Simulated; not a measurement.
# Structures of CaGeBr: which is lowest?

Plane-wave DFT with scalar-relativistic PAW potentials, cutoff 420 eV, Γ-centred meshes chosen by cell and gap, Gaussian smearing with energies taken to zero width. Every cell was relaxed (cell and atoms) in a run of its own, within the symmetry of its start. Functional: PBE.

Relaxed structures (starts from databases or built by putting these elements on another compound's sites):
A. Pmmn, 6 atoms in the computed cell, a = 4.075 Å, b = 4.854 Å, c = 8.731 Å; sites (symmetry × multiplicity) Ca mm2 × 2, Ge mm2 × 2, Br mm2 × 2; start: built
B. P4/nmm, 6 atoms in the computed cell, a = 3.846 Å, c = 11.233 Å; sites (symmetry × multiplicity) Ca 4mm × 2, Ge -4m2 × 2, Br 4mm × 2; start: built
C. P4/nmm, 6 atoms in the computed cell, a = 4.579 Å, c = 8.655 Å; sites (symmetry × multiplicity) Ca 4mm × 2, Ge 4mm × 2, Br -4m2 × 2; start: built

Problem. Rank them by energy. Could pressure change the order?

Solution.
```csv
structure,group,E − E(lowest) (meV/atom),V (Å³/atom),gap on mesh (eV)
B,P4/nmm,0.0,27.70,0.00
A,Pmmn,315,28.78,0.00
C,P4/nmm,455,30.25,0.00
```

B is lowest, 315 meV/atom under A. The lowest is also the densest of these, so pressure wouldn't bring one of the others in at first order. Other structures may lie lower than all of these, and vibrations aren't counted.

Timing: 3 timed runs behind this (PBE cell relaxation; inputs of 6 atoms) took 2.4 to 4.9 min of wall time each, on one thread of Arm Neoverse V2. Launch command: `dft run input.yaml --threads 1 --pin off --max-ram 2560MiB --backend cpu --events-out ev --progress --plain --runs-dir out`. The hosts were shared, and the program was a development build.
